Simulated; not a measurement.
input.yaml

```yaml
crystal:
  lattice:
    - [-1.5478788901, 1.5478788901, 1.5478788901]
    - [1.5478788901, -1.5478788901, 1.5478788901]
    - [1.5478788901, 1.5478788901, -1.5478788901]
  atoms:
    - { symbol: Re, position: [0.0, 0.0, 0.0] }
hamiltonian:
  xc: r2scan
  pseudopotentials:
    kind: paw
    paw:
      Re: "pseudopotentials/Re.paw"
basis:
  ecutwfc: 500
  fft_grid_basis: typed
kpoints:
  mp_grid: { grid: [16, 16, 16], shift: [0, 0, 0] }
magnetization:
  spin_polarized: false
scf:
  occupations: { method: fermi_dirac, width: 0.1 }
  lower_state_search: "off"
output:
  stress: true
  write_density: true
  write_potential: true
  elf: true
  volumetric_format: npy
```

and its output:

```
Engine: dft, x86_64-unknown-linux-gnu
Pseudopotentials: kind: paw
Pseudopotential: Re, paw, valence charge 15, recommended cutoff 500 eV (meta_gga) 
Functional definition: r2SCAN
  parameter k0 = 0.174
  parameter k1 = 0.065
  parameter a1 = 4.9479
  exchange = r2scan_x(k0 = k0, k1 = k1, a1 = a1)
  correlation = r2scan_c
Crystal: 1 atoms, lattice volume = 14.834 Å³
Basis set: ecut = 500 eV, 369 PW (Γ), exchange–correlation on 80×80×80 points (64 copies of the dense FFT grid, shifted against one another)
Bands: 12, of which v1, the nominal top of the filled ones, is band 8 counted from 1 (7 counted from 0)
Symmetry: 48 space group operations
Space group: Im-3m (ITA 229), of the structure as read, at distance tolerance 2.5e-5 Å
k-points: 145 of 4096
Non-local potential: Re, projectors of the file, l = 0: 3, l = 1: 2, l = 2: 2, l = 3: 1
PAW form: soft (Blöchl's): semilocal exchange-correlation on the pseudo side does not see the compensation charge
PAW frozen core: Re, regenerated for the run's functional (the file was generated under x = pbe(κ = 0.804, μ = 0.2195149727645171), c = pbe(β = 0.06672455060314922))
PAW one-centre angular grid: Re, 590 points (default); XC on 160 Gauss nodes
Initial density: superposition of atomic densities (neutral atoms: chi_scale 0, normalization atom), corrected by the library's trained network
Initial wavefunctions: pseudopotential atomic-orbital guess
Functional: x = r2scan, c = r2scan; τ floored in thin density (d = 2e-4 eV/Å³)
SCF iter   1: F=-10880.560652 eV  HF=-10880.544286 eV  |F-HF|=1.64e-2  |Δ(HF+E_count)|=         —  Δρ=6.53e-3  dr2=1.45e-3  dr2_τ=8.87e-2  ethr=1.77e-3  ⟨swp⟩=5.0  Hψ=11068  notcnv=0
SCF iter   2: F=-10880.561446 eV  HF=-10880.560834 eV  |F-HF|=6.12e-4  |Δ(HF+E_count)|=   1.65e-2  Δρ=3.89e-3  dr2=4.77e-4  dr2_τ=1.87e-4  ethr=9.66e-6  ⟨swp⟩=2.0  Hψ=4577  notcnv=0
SCF iter   3: F=-10880.561497 eV  HF=-10880.561507 eV  |F-HF|=9.76e-6  |Δ(HF+E_count)|=   6.72e-4  Δρ=5.02e-4  dr2=2.09e-5  dr2_τ=2.02e-5  ethr=3.18e-6  ⟨swp⟩=2.0  Hψ=2846  notcnv=0
SCF iter   4: F=-10880.561507 eV  HF=-10880.561506 eV  |F-HF|=4.20e-7  |Δ(HF+E_count)|=   4.00e-7  Δρ=1.59e-4  dr2=8.82e-7  dr2_τ=6.55e-7  ethr=1.39e-7  ⟨swp⟩=2.3  Hψ=2713  notcnv=0
iter 5 did not close the SCF: its close was put off for the readings that it lacked (scf_convergence_deferred on its scf_iter line)
SCF iter   5: F=-10880.561507 eV  HF=-10880.561507 eV  |F-HF|=3.54e-8  |Δ(HF+E_count)|=   4.50e-7  Δρ=1.99e-5  dr2=1.17e-8  dr2_τ=1.01e-8  ethr=5.88e-9  ⟨swp⟩=2.5  Hψ=2775  notcnv=0
SCF iter   6: F=-10880.561507 eV  HF=-10880.561507 eV  |F-HF|=3.80e-10  |Δ(HF+E_count)|=   3.87e-8  Δρ=2.08e-6  dr2=1.48e-10  dr2_τ=6.71e-11  ethr=7.80e-11  ⟨swp⟩=5.0  Hψ=8969  notcnv=0
SCF 1 converged in 6 iterations: F = -10880.561507 eV  dr2 = 1.48e-10
SCF converged after 6 iterations
Free energy (F): -10880.561507 eV
Harris-Foulkes:  -10880.561507 eV  (|F-HF|=3.80e-10)
Internal energy: -10880.532019 eV  (E = F + TS)
E sigma→0 (E₀):  -10880.546763 eV
Entropy (-TS):   -0.029488 eV (-29.488 meV/atom)
Fermi energy:    24.549994 eV
--- Per-component energies (eV) ---
  E_band       = -90.305334
  E_kinetic    = 541.561902
  E_local      = -764.633724  (includes V_loc(G=0)·N_el)
  E_nonlocal   = 49.382148
  E_hartree    = 274.052171
  E_xc         = -386.896011
  E_vxc        = -340.532991  (∫ρ·V_xc dr)
  E_paw        = -8689.175431  (= ΣΔE_a)
  E_vpaw       = -141.881081  (= ΣTr[D̂ρ^β])
  E_aug_tail   = -0.000036  (compensation charges beyond the density's cutoff)
  E_vtau       = 17.694245  (kinetic-family band-sum trace: ∫τ·v_τ [+ j·A + Jᵃ·Aᵃ] dr)
  E_ewald      = -1904.352169
  E_core_change = -0.470871  (= ΣΔE_core)
  E_smearing   = -0.029488  (= −TS)
  E_closure    = 0.000000  (closes the sum)
  Σ components = -10880.561507   (vs F -10880.561507, Δ=0.00e0)
--- Stress (GPa, compression-positive) ---
        0.306689       0.000000       0.000000
        0.000000       0.306689      -0.000000
        0.000000       0.000000       0.306689
  P = ⅓ Tr σ = 0.3067 GPa (3.067 kbar)
--- Band table (eV; the first three rows and the last of 145) ---
  k-point 0: bands = ["-58.1851", "-18.7895", "-18.7895", "-18.7895", "13.2831", "21.6928", "21.6928", "21.6928", "25.5125", "25.5125", "39.7831", "39.7831"]
  k-point 1: bands = ["-58.1799", "-18.8418", "-18.8060", "-18.7897", "13.4851", "21.5791", "21.6727", "21.8828", "25.3358", "25.5148", "39.9397", "40.1148"]
  k-point 2: bands = ["-58.1651", "-18.9891", "-18.8528", "-18.7902", "14.0624", "21.2697", "21.5795", "22.4441", "24.9757", "25.5320", "40.2937", "41.0752"]
  k-point 144: bands = ["-57.9444", "-19.6927", "-19.6927", "-19.6927", "17.2030", "17.2030", "28.1654", "28.1654", "28.1654", "32.6633", "32.6633", "32.6633"]
```

Launched by

```sh
dft run input.yaml --threads 1 --pin off --max-ram 3584MiB --backend cpu --events-out ev --progress --plain --runs-dir out
```

On 1 thread of Intel(R) Xeon(R) Platinum 8259CL CPU @ 2.50GHz (Skylake/Cascade Lake) (shared host) this took about 6.3 s of wall time and 6.2 s of CPU time.
